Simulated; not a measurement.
The calculation used an electronic-structure code, DFT PBE, scalar-relativistic, plane waves, PAW. Settings: cutoff 420 eV, Γ-centred meshes spaced at most about 0.3 Å⁻¹, and about 0.25 Å⁻¹ or finer for metals (2π included), Gaussian smearing. No spin polarisation.

These are static total energies at zero pressure.

Two forms of W3C were relaxed alike.

1.

```
CELL_PARAMETERS angstrom
2.57244 1.48520 4.74357
-2.57244 1.48520 4.74357
0.00000 -2.97039 4.74357
ATOMIC_POSITIONS crystal
W 0.57340 0.92660 0.25000
W 0.25000 0.57340 0.92660
W 0.92660 0.25000 0.57340
W 0.42660 0.07340 0.75000
W 0.75000 0.42660 0.07340
W 0.07340 0.75000 0.42660
C 0.00000 0.00000 0.00000
C 0.50000 0.50000 0.50000
```

2.

```
CELL_PARAMETERS angstrom
4.24660 0.00000 0.00000
0.00000 4.24660 0.00000
0.00000 0.00000 3.11198
ATOMIC_POSITIONS crystal
W 0.00000 0.50000 0.50000
W 0.50000 0.00000 0.50000
W 0.50000 0.50000 0.00000
C 0.00000 0.00000 0.00000
```

**Question.** Which is lower in energy, and by how much?

**Answer.** Cell 1 is lower, by 1.25 eV/atom. Cell 1 has space group R-3c (No. 167), 13.6 Å³/atom and no gap on its mesh; cell 2 has W and C ordered on bcc sites, space group P4/mmm (No. 123), 14.0 Å³/atom and no gap. Counting W atoms around C (those within 1.25 times the shortest such distance or 1.15 times the sum of covalent radii, 1.27 where that leaves under three; a plus sign parts nearer from farther groups), cell 1 has C 6 and cell 2 has C 8+4. The denser one is the lower, and pressure would at first widen the difference. Even the lower one lies +0.04 eV/atom against the reference forms of the elements (uncorrected), so neither is stable at this level. Both come from invented guesses.

Spin–orbit coupling, which can matter for W, is left out. Cells relaxed within their symmetry can be saddle points.
